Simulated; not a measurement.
Stackings of close-packed layers of CaS (capitals for Ca, lower case for the other element), each relaxed to a stress under 0.05 GPa; energies count from the stacking AcBaCb (Fm-3m).

The calculation used DFT PBE, scalar-relativistic, plane waves, PAW.

Cutoff 420 eV, Gaussian smearing of 0.02 eV, energies at zero smearing, symmetry of each start kept, no spin polarisation.

Q: Order these by excess energy, lowest first.
A. AcBcAbCb
B. AcBc
C. AcBcAcBaCbAcBaCb
D. AcBcAcBcAbCaBc
E. AbAc
F. AcBaCbAbCaBc

A: C (36.0 meV/atom), F (46.4 meV/atom), A (68.7 meV/atom), D (81.7 meV/atom), E (89.7 meV/atom), B (140.4 meV/atom).

| start | atoms | k mesh | excess energy (meV/atom) | spacing of like layers (Å) | a (Å) | gap on the mesh (eV) |
| --- | --- | --- | --- | --- | --- | --- |
| AbAc | 4 | 9×9×6 | 89.7 | 3.460 | 3.971 | 2.60 |
| AcBc | 4 | 9×9×6 | 140.4 | 3.504 | 3.939 | 1.98 |
| AcBcAbCb | 8 | 9×9×3 | 68.7 | 3.398 | 3.991 | 2.19 |
| AcBaCbAbCaBc | 12 | 9×9×2 | 46.4 | 3.368 | 4.005 | 2.26 |
| AcBcAcBcAbCaBc | 14 | 9×9×2 | 81.7 | 3.422 | 3.979 | 2.12 |
| AcBcAcBaCbAcBaCb | 16 | 9×9×2 | 36.0 | 3.353 | 4.012 | 2.27 |

The rule behind the order, tried on AcBcAbCb: A straight line of excess energy against the share of capital letters between two alike capitals (those atoms sit in trigonal prisms, the others in octahedra) through the other rows but AbAc gives 70.7 meV/atom at 50 %.

An odd mesh misses points on the zone edge, so a gap read on it can be too wide.

Cost: 6 runs of about 12 core-minutes in all, on Arm Neoverse V1 (shared hosts).